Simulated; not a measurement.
All numbers below come from DFT PBE, scalar-relativistic, plane waves, PAW. Settings: cutoff 420 eV, Γ-centred meshes spaced at most about 0.3 Å⁻¹, and about 0.25 Å⁻¹ or finer for metals (2π included), Gaussian smearing. Spin is collinear in cells that carry moments; the others ran without spin or lost their moments.

Each guess is relaxed in cell and atoms at zero pressure, on a coarse mesh first where it starts far from rest and then on a converged one. The steps can't lower the symmetry of the start, but it can rise. Energies are static (0 K, no zero-point motion).

Two unrelaxed guesses for TaNb₃F₂:

Guess 1.

```
Ta Nb F
1.0
     4.27934    0.00000    0.00000
    -2.13967    3.70602    0.00000
     0.00000    0.00000    6.68685
Ta Nb F
1 3 2
Direct
  0.00000 0.00000 0.00000
  0.33333 0.66667 0.50000
  0.66667 0.33333 0.50000
  0.00000 0.00000 0.50000
  0.00000 0.00000 0.76308
  0.00000 0.00000 0.23692
```

Guess 2.

```
Ta Nb F
1.0
     4.31826    0.00000    0.00000
     0.00000    4.31826    0.00000
     0.00000    0.00000    4.85974
Ta Nb F
1 3 2
Direct
  0.00000 0.00000 0.00000
  0.00000 0.50000 0.13764
  0.50000 0.00000 0.86236
  0.00000 0.00000 0.50000
  0.50000 0.50000 0.50000
  0.50000 0.50000 0.00000
```

Problem. Where do they end, and which end is lower?

Solution. Guess 2 ends lower, by 255 meV/atom. Guess 1: P6/mmm at 17.7 Å³/atom → P6/mmm at 27.5 Å³/atom; Guess 2: P-4m2 at 15.1 Å³/atom → P-4m2 at 18.0 Å³/atom. Counting F atoms around Nb and Ta (those within 1.25 times the shortest such distance or 1.15 times the sum of covalent radii; the shortest distance is added where it is long for a bond; a slash parts the counts of unlike sites), the end of guess 1 has Ta 2, Nb 2/6 from 3.6 Å and the end of guess 2 has Ta 4 from 3.1 Å, Nb 4/4 from 3.1 Å. End of guess 1. Conventional cell: a = 4.709 Å, c = 8.606 Å. Around Nb on a site of symmetry -6m2 lie 6 Nb at 2.72 Å; around Ta lie 2 F at 1.91 Å; F has 1 Ta at 1.91 Å and 1 Nb at 2.40 Å; 1 more site not described. End of guess 2. Conventional cell: a = 4.406 Å, c = 5.575 Å. Ta is surrounded by 4 Nb at 2.61 Å, 2 Nb at 2.79 Å and 4 F at 3.12 Å; around Nb on a site of symmetry 2mm lie 2 Nb at 2.60 Å, 4 F at 2.60–2.61 Å and 2 Ta at 2.61 Å; around F on its first site lie 4 Nb at 2.60 Å, 2 F at 2.79 Å and 4 Nb at 3.12 Å; 2 more sites not described.

Ends held by symmetry can be saddle points. Neither end is the lowest form computed: that has space group P4/mmm (No. 123) and lies 0.34 eV/atom below the better end. Even the lowest of the cells shown lies +0.20 eV/atom against the elements. Spin–orbit coupling, which can matter for Ta, is left out. A magnetic state wasn't ruled out in cells without spin, among them P-4m2. The magnetic state reached may not be the lowest. Some candidate types were left out of the draw beforehand, so a known form may be missing.
